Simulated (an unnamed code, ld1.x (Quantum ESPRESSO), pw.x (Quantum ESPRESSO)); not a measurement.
**From atom to crystal: RRKJ potential for scandium**

```
Element                 : scandium
Generator               : ld1.x (Quantum ESPRESSO) 7.5
Type                    : norm-conserving RRKJ (Kleinman–Bylander form)
Functional              : PBE
Relativity              : scalar-relativistic
Frozen core             : [Ar]
Valence charge          : 3
Reference configuration : 3d1 4s1 4p0 (charge +1)
Partial waves           : 4p (bound, empty): rc 3.60 bohr; 3d (bound): rc 1.70 bohr; 4s (bound): rc 3.10 bohr
Local potential         : the s channel
Core correction         : Bessel-smoothed model core inside 1.92 bohr
```

Crystal test: bcc Sc in pw.x 7.5, no spin, 13³ k-points, Fermi–Dirac smearing 0.01 Ry, cutoffs 70/280 Ry. The reference is all-electron LAPW (unnamed code) with the same functional, mesh and smearing; V0 and B0 come from Birch–Murnaghan fits to the pressures at five volumes. Errors are pseudo minus all-electron; Δ is the rms difference of the E(V) curves that follow from these fits, minima aligned, over ±6 % about the mean V0. Mesh and smearing are coarse, so the numbers serve the comparison and aren't converged zero-temperature values; the lattice is a test structure that the element need not adopt.

All-electron: a0 = 3.685 Å (V0 = 25.02 Å³/atom), B0 = 52.2 GPa.

How far does the potential miss the all-electron equation of state?

mean pressure error (GPa): +1.67; a0 (Å): 3.721; a0 error (%): +0.97; B0 error (%): +2.6; Δ (meV/atom): 8.6. The largest radius (3.60 bohr) exceeds half the bond length (3.01 bohr), so the spheres overlap, which is one possible source of error among others. This is a poor potential for the solid.

| V (Å³/atom) | P all-electron (GPa) | P pseudo (GPa) |
| --- | --- | --- |
| 23.762 | 2.92 | 4.96 |
| 24.388 | 1.38 | 3.21 |
| 25.013 | 0.01 | 1.65 |
| 25.638 | -1.23 | 0.24 |
| 26.264 | -2.35 | -1.01 |

At the middle volume, how do free energy and pressure move when the wave cutoff is lowered (ecutrho kept at four times it)?

```json
{"cutoff (Ry)": "32", "shift of F (meV/atom)": "+1632.1", "shift of P (GPa)": "-26.29"}
{"cutoff (Ry)": "42", "shift of F (meV/atom)": "+297.5", "shift of P (GPa)": "-10.29"}
{"cutoff (Ry)": "56", "shift of F (meV/atom)": "+5.4", "shift of P (GPa)": "-0.50"}
```

The run at the middle volume (84 k-points, 11 iterations) took about 15 s on one core of a shared host (Neoverse-V2, 192 threads, 742 GiB, load 32).
